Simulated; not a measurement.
Method: DFT PBE, scalar-relativistic, plane waves, PAW. Cutoff 420 eV, Γ-centred meshes of about 0.25 Å⁻¹ or finer for metals and 0.3 Å⁻¹ for insulators (2π included), Gaussian smearing. No spin polarisation.

Structures of Si4B, relaxed with PBE:

#1.

Space group I4/mmm (No. 139). a = 6.584 Å, b = 6.584 Å, c = 2.987 Å, α = 90.00°, β = 90.00°, γ = 90.00°
```csv
atom,site,symmetry,x,y,z
Si,8j,m2m.,0.2384,0.5000,0.0000
B,2a,4/mmm,0.0000,0.0000,0.0000
```

#2.

Space group P2_1/c (No. 14). a = 5.033 Å, b = 4.517 Å, c = 6.209 Å, α = 90.00°, β = 102.74°, γ = 90.00°
| atom | site | symmetry | x | y | z |
| --- | --- | --- | --- | --- | --- |
| Si | 4e | 1 | 0.7858 | 0.7665 | 0.2046 |
| Si | 4e | 1 | 0.6981 | 0.3239 | 0.9407 |
| B | 2a | -1 | 0.0000 | 0.5000 | 0.5000 |

With PBE the energies per atom relative to #1 are: #2 −78 meV.

Question: Does r2SCAN, as single points on these cells at 500 eV, keep the order?

Answer: The order stays #2 < #1.

| cell | group | coarse PBE screen (meV/atom, to 10) | PBE, fine mesh (meV/atom) | r2SCAN at the PBE cell (meV/atom) | r2SCAN pressure (GPa) | gap PBE (eV) | gap r2SCAN (eV) |
| --- | --- | --- | --- | --- | --- | --- | --- |
| #1 | I4/mmm | 0 | 0 | 0 | -2.1 | 0.00 | 0.00 |
| #2 | P2_1/c | -90 | -78 | -84 | -0.9 | 0.00 | 0.00 |

Energies count from #1, gaps are read on the mesh, and pressure is positive in compression.

Even the lowest cell shown lies +0.44 eV/atom against the elements' standard structures at this level. Cells relaxed within their symmetry can be saddle points.

Wall times with 5 to 10 atoms in the input, where recorded: r2SCAN single point (2 runs), 44 s to 2.1 min each; PBE cell relaxation (2 runs), 2.1 to 8.8 min each. They ran on one thread of Arm Neoverse N1. Launch command: `dft run input.yaml --threads 1 --pin off --max-ram 2560MiB --backend cpu --events-out ev --progress --plain --runs-dir out`. Each time covers all that its run computed. The hosts were shared, and the program was a development build.
